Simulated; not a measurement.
**Electrostatic potentials at the O nuclei in WO2 at a changed volume**

Cell: a refined structure from the COD, relaxed with PBE at fixed cell and then changed (volume scaled by 1.02, ions relaxed).

```cif
data_WO2
_symmetry_space_group_name_H-M 'P2_1/c'
_symmetry_Int_Tables_number 14
_cell_length_a 5.6003
_cell_length_b 4.9310
_cell_length_c 5.7019
_cell_angle_alpha 90.000
_cell_angle_beta 120.444
_cell_angle_gamma 90.000
loop_
_atom_site_label
_atom_site_type_symbol
_atom_site_symmetry_multiplicity
_atom_site_Wyckoff_symbol
_atom_site_fract_x
_atom_site_fract_y
_atom_site_fract_z
W W 4 e 0.7702 0.0064 0.7842
O5 O 4 e 0.8874 0.7796 0.1213
O9 O 4 e 0.6091 0.3011 0.9073
```

One atom of each set is listed.

Level of theory: DFT, PBE, plane waves and PAW, scalar-relativistic, collinear spin, 420 eV cutoff, Γ-centred 8×8×8 k-points, Fermi–Dirac smearing 0.05 eV. Start moments as typed (μB): 2 on each W, none on the rest.

The potential at a nucleus is that of all electrons and the other nuclei. A higher potential binds the core electrons more strongly, so differences between sites of one element are the initial-state part of core-level shifts.

Problem. Rank the O sites by the potential at the nucleus, lowest first, and give each against the lowest.
A. O9: 3 W at 2.02–2.09 Å
B. O5: 3 W at 1.97–2.02 Å; also 1 W at 3.22 Å

Solution. A (0.00 V), B (0.37 V).

The start moments die out, and the run ends without spin.

Run time: the run behind this (12 atoms in its input) needed 3.2 min of wall time on 4 threads of Intel Xeon Platinum 8259CL (Skylake/Cascade Lake), with a peak memory of 2.7 GiB. Launch command: `dft run input.yaml --threads 4 --pin off --max-ram 8192MiB --backend cpu --events-out ev --progress --plain --runs-dir out`. The host was shared, and the program was a development build.
